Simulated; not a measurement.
Free-standing sheet of ZnS (a trial structure of the honeycomb type), cell area 12.970 Å²:

```yaml
crystal:
  lattice:
    - [3.86988, 0.00000, 0.00000]
    - [-1.93494, 3.35142, 0.00000]
    - [0.00000, 0.00000, 28.00000]
  periodic: [true, true, false]
  atoms:
    - { symbol: Zn, position: [0.33333, 0.66667, 0.50003] }
    - { symbol: S, position: [0.66667, 0.33333, 0.49997] }
```

Computed with DFT PBE+D3(BJ), scalar-relativistic, plane waves, PAW. Plane waves to 420 eV, a k mesh through Γ of 9×9×1 on the computed 2-atom cell and Gaussian smearing (0.02 eV); no spin polarisation. No periodic images along c.

In an external field along +c, atoms held, its energy changes by -3.765 meV a cell at +0.2 V/Å and by -3.604 meV at −0.2 V/Å.

**Question.** What dipole and polarisability along c does the sheet have?

**Answer.** ΔE = −pF − αF²/2. The odd part gives p = −[ΔE(+F) − ΔE(−F)]/(2F) = 0.0004 e·Å a cell (none within the accuracy). The even part gives α = −[ΔE(+F) + ΔE(−F)]/F² = 0.1842 e·Å²/V.

**Question.** What thickness does that polarisability stand for?

**Answer.** α/(ε0·A) = 0.1842 × 180.95/12.970 = 2.57 Å. For a slab of thickness t and dielectric constant ε this equals t(1 − 1/ε), so it is the thickness over which the sheet would screen the field wholly.

**Question.** Predict the energy change at +0.35 V/Å.

**Answer.** −p·0.35 − α·0.35²/2 = -11.42 meV; the calculation gives -11.43 meV, so the response is still linear.

Timing: 4 timed runs behind this (PBE+D3(BJ) single point; inputs of 2 atoms) needed 13 to 69 s of wall time each, on one thread (processor not recorded). The program was a development build.
